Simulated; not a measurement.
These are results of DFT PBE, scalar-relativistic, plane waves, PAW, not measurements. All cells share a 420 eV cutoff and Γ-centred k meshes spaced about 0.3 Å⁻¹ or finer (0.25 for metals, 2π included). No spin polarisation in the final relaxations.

All energies are static (0 K, no zero-point motion). All come from trial cells, and lower structures may exist.

Question: Order these relaxed structures of Zr₃ZnN₃ by energy, lowest first, with the energy over the lowest of them.
A. Space group P6_3/m (No. 176), hexagonal, a = 6.931 Å, c = 4.524 Å. Zr is surrounded by 4 N at 2.17–2.32 Å, 1 N at 2.68 Å, 1 Zn at 2.80 Å, 2 Zn at 3.01 Å and 4 Zr at 3.18 Å; Zn has 3 N at 2.02 Å, 3 Zr at 2.80 Å and 6 Zr at 3.01 Å; N is surrounded by 1 Zn at 2.02 Å, 4 Zr at 2.17–2.32 Å and 1 Zr at 2.68 Å.
B. Space group P4/mmm (No. 123), tetragonal, a = 3.199 Å, c = 8.911 Å. Zr on a site of symmetry 4/mmm is surrounded by 6 N at 2.20–2.26 Å and 12 Zr at 3.20–3.34 Å; Zr on a site of symmetry 4mm is surrounded by 4 N at 2.28 Å, 1 N at 2.45 Å, 4 Zn at 3.02 Å and 8 Zr at 3.20–3.34 Å; Zn is surrounded by 2 N at 2.25 Å and 8 Zr at 3.02 Å; around N on a site of symmetry 4mm lie 5 Zr at 2.20–2.28 Å and 1 Zn at 2.25 Å; 1 more site not described.
C. Space group R3m (No. 160), trigonal, a = 3.230 Å, c = 30.571 Å. Zr on its first site is surrounded by 6 N at 2.23–2.29 Å and 3 Zn at 3.15 Å; Zr on its second site has 3 N at 2.27 Å, 3 Zn at 2.99 Å and 9 Zr at 3.21–3.23 Å; Zn is surrounded by 3 N at 2.28 Å and 6 Zr at 2.99–3.15 Å; N on its first site has 6 Zr at 2.29–2.31 Å; 3 more sites not described.

Answer: B (0 meV/atom), C (63 meV/atom), A (264 meV/atom). Forms: B P4/mmm; C R3m; A P6_3/m. Counting N atoms around Zn and Zr (those within 1.25 times the shortest such distance or 1.15 times the sum of covalent radii; a plus sign parts nearer from farther groups; the shortest distance is added where it is long for a bond; a slash parts the counts of unlike sites): B has Zr 5/6, Zn 2; C has Zr 3/6, Zn 3 from 2.3 Å; A has Zr 4+1, Zn 3.

The P4/mmm cell has imaginary phonons, to 32i cm⁻¹ on its k mesh, which in a cell without a gap can be an artefact. Without a clear test, and held by symmetry: R3m and P6_3/m. Some candidate types were left out of the draw beforehand, so a known form may be missing.

Time and hardware: 6 of the runs behind this (PBE cell relaxation; inputs of 7 to 14 atoms) took 19 s to 7 min of wall time each (median 2 min), on one thread of AMD EPYC 7R43 (Zen 3). Launch command: `dft run input.yaml --threads 1 --pin off --max-ram 2560MiB --backend cpu --events-out ev --progress --plain --runs-dir out`. The hosts were shared with other jobs. The program was a development build.
